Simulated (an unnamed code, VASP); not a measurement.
# Ga26N27 (V_Ga): VASP beside the unnamed code, part 2 of 2

Wanted: the spread between two codes on one cell, functional and k mesh. Of the first pair: The structure shown is the start of the unnamed-code relaxation below; VASP solves that cell, so the two are compared at the walk's first step.

VASP 6.6.1 and the unnamed code.

So far. Step 3 (VASP: single point, r2SCAN, start cell, pair 1): The run ends at a pressure of 1.18 GPa, with forces up to 2.3 eV/Å.

## (6) VASP: single point, r2SCAN, relaxed atoms in a fixed cell, pair 2

Level of this step: r2SCAN, spin-polarised from a ferromagnetic start; plane waves and PAW (Ga_d, N) (VASP).

The same cell, functional and mesh now go to VASP, with its own data sets.

Input file INCAR:

```
SYSTEM = Ga26N27
PREC = Accurate
ENCUT = 580
EDIFF = 1E-06
NELM = 200
ISMEAR = 0
SIGMA = 0.01
LREAL = Auto
ALGO = Normal
METAGGA = R2SCAN
LASPH = .TRUE.
NBANDS = 274
ISPIN = 2
MAGMOM = 0 0 0 0 -0 -0 0 -0 0 -0 0 0 0 -0 0 0 0 -0 0 -0 0 0 0 -0 0 0 0 -0 -0 -0 -0 -0 -0 -0 0.51 0.07 -0 0.07 -0 -0 0.51 0.07 0.51 0.45 -0 0 0.07 0 -0 -0 0.07 -0 0.07
LORBIT = 11
LWAVE = .FALSE.
LCHARG = .FALSE.
ISIF = 2
ISYM = 0
NUPDOWN = 3
GGA_COMPAT = .FALSE.
LMIXTAU = .TRUE.
```

Input file POSCAR:

```
Ga26N27
1.0
    0.0000000000      6.7472908200      6.7472908200
    6.7472908200      0.0000000000      6.7472908200
    6.7472908200      6.7472908200      0.0000000000
Ga N
26 27
Direct
    0.9996524738      0.0004358667      0.0003808545
    0.9996396961      0.0004795297      0.3338071552
    0.0008255828      0.0024285905      0.6656838109
    0.9996150960      0.3338943612      0.0004314118
    0.9996123873      0.3339418327      0.3338774473
    0.9995740570      0.3338812727      0.6669969956
    0.0007633761      0.6657546379      0.0024270571
    0.9995964963      0.6671083258      0.3337878551
    0.0008575218      0.6655375974      0.6654828888
    0.3332181009      0.0004030644      0.0003241182
    0.3314456068      0.0024615084      0.3350179915
    0.3317739233      0.0009603438      0.6659748989
    0.3314719009      0.3350990519      0.0023698454
    0.3327950421      0.3338928958      0.3337780688
    0.3312621889      0.3351222491      0.6654973463
    0.3318061047      0.6660526755      0.0008487613
    0.3312772951      0.6655555598      0.3350151469
    0.6662132153      0.0003939183      0.0003630667
    0.6661554661      0.0004421236      0.3338590099
    0.6661189694      0.0003738007      0.6673984307
    0.6662097517      0.3338929231      0.0003883781
    0.6661962855      0.3338749108      0.3338426641
    0.6681501664      0.3351065416      0.6656735886
    0.6661034779      0.6674800201      0.0003071261
    0.6681028683      0.6657723493      0.3350315128
    0.6666712468      0.6660709825      0.6659646576
    0.0829749090      0.0838225241      0.0837888683
    0.0826088201      0.0845360388      0.4168631398
    0.0826989305      0.0845472139      0.7503733338
    0.0826233161      0.4169070818      0.0844857585
    0.0829226929      0.4172015600      0.4171433895
    0.0825761279      0.4168388305      0.7503897402
    0.0827022459      0.7504251734      0.0845071319
    0.0825671117      0.7504636099      0.4168031608
    0.0571213631      0.7590681906      0.7590406834
    0.4160552800      0.0840196423      0.0839604781
    0.4161508038      0.0845683234      0.4168902916
    0.4160310907      0.0841575551      0.7502286974
    0.4161764366      0.4169562912      0.0844925530
    0.4161440750      0.4168709957      0.4167816354
    0.4248195676      0.3913686005      0.7590188235
    0.4160307333      0.7503199013      0.0840805782
    0.4247588305      0.7591035602      0.3913649193
    0.4237615993      0.7580267090      0.7579385638
    0.7495803294      0.0838304421      0.0837821112
    0.7495794467      0.0838384704      0.4171541619
    0.7497505501      0.0840335868      0.7502480949
    0.7495786710      0.4172476328      0.0837622056
    0.7502363779      0.4169537694      0.4168212067
    0.7502965448      0.4169669595      0.7503630386
    0.7497483851      0.7503138468      0.0839754285
    0.7502955345      0.7504368559      0.4168735707
    0.7498964422      0.7503188705      0.7502376337
```

Input file KPOINTS:

```
Points of the shifted mesh
8
Reciprocal
 0.2500000000  0.2500000000  0.2500000000 1
 0.2500000000  0.2500000000  0.7500000000 1
 0.2500000000  0.7500000000  0.2500000000 1
 0.2500000000  0.7500000000  0.7500000000 1
 0.7500000000  0.2500000000  0.2500000000 1
 0.7500000000  0.2500000000  0.7500000000 1
 0.7500000000  0.7500000000  0.2500000000 1
 0.7500000000  0.7500000000  0.7500000000 1
```

PAW data sets: Ga_d and N (PBE family, release 64).

The run is started by

```bash
$ export OMP_NUM_THREADS=4
$ mpirun -np 1 vasp_std
```

Output:

```text
[banner, memory and clock lines left out]
running    1 mpi-ranks, on    1 nodes
[...]
Offloading initialized ...    1 GPUs detected
[...]
[... a notice as in an earlier step ...]

 LDA part: xc-table for (None), standard interpolation
 POSCAR, INCAR and KPOINTS ok, starting setup
[...]
entering main loop
       N       E                     dE             d eps       ncg     rms          rms(c)
DAV:   1     0.943614292385E+04    0.94361E+04   -0.18431E+05  8984   0.350E+03
DAV:   2     0.192231094265E+04   -0.75138E+04   -0.71690E+04  8768   0.103E+03
DAV:   3    -0.320385202218E+03   -0.22427E+04   -0.21171E+04 10360   0.356E+02
DAV:   4    -0.658042022015E+03   -0.33766E+03   -0.32658E+03  9728   0.136E+02
[...]
DAV:  18    -0.572510656500E+03    0.32519E-04   -0.26749E-05 11704   0.426E-02    0.155E-02
DAV:  19    -0.572510652279E+03    0.42211E-05   -0.22068E-05 10104   0.214E-02    0.734E-03
DAV:  20    -0.572510652071E+03    0.20819E-06   -0.69296E-06  9152   0.131E-02
   1 F= -.57251065E+03 E0= -.57251065E+03  d E =-.491836E-31  mag=     3.0000
```

Hardware: 1 × NVIDIA H100 80GB HBM3 (shared with other runs) with 1 MPI rank × 4 threads of AMD EPYC 7R13 (Zen 3), shared host.

Parts of OUTCAR (step 6):

```text
  FREE ENERGIE OF THE ION-ELECTRON SYSTEM (eV)
  ---------------------------------------------------
  free  energy   TOTEN  =      -572.5106520707 eV

  energy  without entropy=     -572.5106520707  energy(sigma->0) =     -572.51065207

 magnetization (x)
# of ion       s       p       d       tot
------------------------------------------
    1       -0.000   0.000   0.000   0.000
    2       -0.000   0.000   0.000   0.000
    3       -0.006  -0.009   0.010  -0.005
    4       -0.000   0.000   0.000   0.000
    5       -0.001  -0.001  -0.000  -0.002
    6       -0.001  -0.001  -0.000  -0.002
    7       -0.006  -0.009   0.010  -0.005
    8       -0.001  -0.001  -0.000  -0.002
    9       -0.006  -0.009   0.010  -0.005
   10       -0.002  -0.003   0.001  -0.003
   11       -0.006  -0.009   0.010  -0.005
   12       -0.005  -0.007   0.009  -0.004
   13       -0.006  -0.009   0.010  -0.005
[...]
--------------------------------------------------
tot          0.027   2.033   0.120   2.180

[... 1 part as in an earlier step ...]
```

The run ends at a pressure of 1.91 GPa, with forces up to 0.063 eV/Å.

## (7) Differences

What differs besides the data sets and the points named for the pairs above, as far as they apply: site moments are counted in spheres of each program's own size. Total energies have different zeros and are not compared.

Both answers:

| quantity | unnamed code | VASP | difference |
| --- | --- | --- | --- |
| total moment, fixed by the input (μB) | 3.00 | 3.00 | 0.00 |
| moment on N41 (μB) | 0.51 | 0.48 | +0.03 |
| moment on N43 (μB) | 0.51 | 0.48 | +0.03 |
| moment on N35 (μB) | 0.51 | 0.48 | +0.03 |
| moment on N44 (μB) | 0.45 | 0.43 | +0.02 |
| moment on N38 (μB) | 0.07 | 0.07 | +0.01 |
| moment on N53 (μB) | 0.07 | 0.07 | +0.01 |
| moment on N42 (μB) | 0.07 | 0.07 | +0.01 |
| moment on N36 (μB) | 0.07 | 0.06 | +0.01 |

The largest component of a force difference here is 38 meV/Å.

## (8) Outcome

```json
{"r.m.s. force difference (single point, r2SCAN, start cell, pair 1)": "2.2 % of the r.m.s. force", "difference in moment on N41 (single point, r2SCAN, relaxed atoms in a fixed cell, pair 2)": "0.026 μB", "r.m.s. force difference (single point, r2SCAN, relaxed atoms in a fixed cell, pair 2)": "11 meV/Å"}
```

**Reading.** The r.m.s. force difference is 11 meV/Å (single point, r2SCAN, relaxed atoms in a fixed cell, pair 2), within the 12 meV/Å picked in this series as the mark of a large difference. Such differences can come from data sets, numerical settings and the points named under the comparisons, not from the functional's error against experiment.

[Lines on the potential files, build, host, timing and source positions are cut from VASP's logs without a mark.]

[Logs are printed without paths, hosts, clocks, repeated set-up lines and the standing remarks that a program may print on its own settings, such as how far it seeks lower states.]

[Hosts, paths, dates, database ids (printed as entryN), source tags and the programs' standing remarks are cut or masked in the printed files.]

[VASP runs that did not converge can be left out without a line of their own.]
